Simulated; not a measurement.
Equation of state of vanadium, dhcp

Method: DFT, PBEsol, plane waves (420 eV) with PAW, scalar-relativistic. (PAW data from PBE, frozen cores regenerated.)

The cell is scaled uniformly from the relaxed one, with fractional coordinates and shape fixed. Energies are extrapolated to zero smearing, pressures are those at the given smearing. Magnetic state: spin not included.

```
V (Å³/atom)  E − E₀ (meV/atom)  P (GPa)
     11.744              134.6    30.42
     12.278               55.1    18.32
     12.811               12.3     8.32
     13.345                0.0     0.06
     13.879               12.7    -6.76
     14.413               46.2   -12.37
     14.947               96.6   -16.98
```

**Question.** Fit a third-order Birch-Murnaghan equation.

**Answer.** V₀ = 13.32 Å³/atom, B₀ = 188 GPa, B₀′ = 3.8.

Cost: 7 timed runs behind this (PBEsol equation of state; inputs of 4 atoms) took 6.1 to 7.7 s of wall time each (median 6.6 s), on 2 threads (processor not recorded). The program was a development build.
